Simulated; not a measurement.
# Two states of NiPbF$_{6}$

```
Pb Ni F
1.0
     2.44311    4.29316   -0.16353
    -2.75833    4.47515   -0.05303
     0.00610   -3.03476    4.71132
Pb Ni F
1 1 6
Direct
  0.48104 0.51993 0.51149
  0.02738 0.03746 0.02186
  0.25933 0.57509 0.77165
  0.89644 0.28635 0.78819
  0.65120 0.90026 0.75135
  0.76108 0.35285 0.24260
  0.10992 0.73256 0.22266
  0.41863 0.10569 0.25447
```

Level: r2SCAN; 500 eV; 5×4×4 Γ-centred mesh; fermi-dirac occupations (width 0.1 eV); the program, fixed geometry.

State A: no moments (no spin polarisation). State B: Ni2 up (collinear spin).

Which state is lower, and how do they differ?

State B is lower by 202.8 meV an atom at zero smearing; in free energy at this smearing B lies -193.4 meV an atom from A.

```json
{"state": "A", "free energy (meV/atom)": "193.4", "largest moment in a small sphere (μB)": "0.00", "net moment (μB/cell)": "0.00", "gap on mesh (eV)": "metal", "pressure (GPa)": "4.0", "largest force (eV/Å)": "2.59"}
{"state": "B", "free energy (meV/atom)": "0.0", "largest moment in a small sphere (μB)": "1.65", "net moment (μB/cell)": "2.00", "gap on mesh (eV)": "1.05", "pressure (GPa)": "4.2", "largest force (eV/Å)": "2.54"}
```

Origin: a strained cell with displaced atoms, so it need not be a known compound. Caveats: an odd or shifted mesh can miss the band edges, so this level's true gap may be smaller; no spin-orbit coupling, which can shift this gap by tenths of an eV; atoms or cell far from equilibrium; gaps of Fe, Co and Ni magnets come out low on these datasets; the k mesh is coarse if the cell is a metal.

Of two timed runs behind this (inputs of 8 atoms), the shorter needed 81 s of wall time and the longer 2 min, on one thread (processor not recorded). The program was a development build.
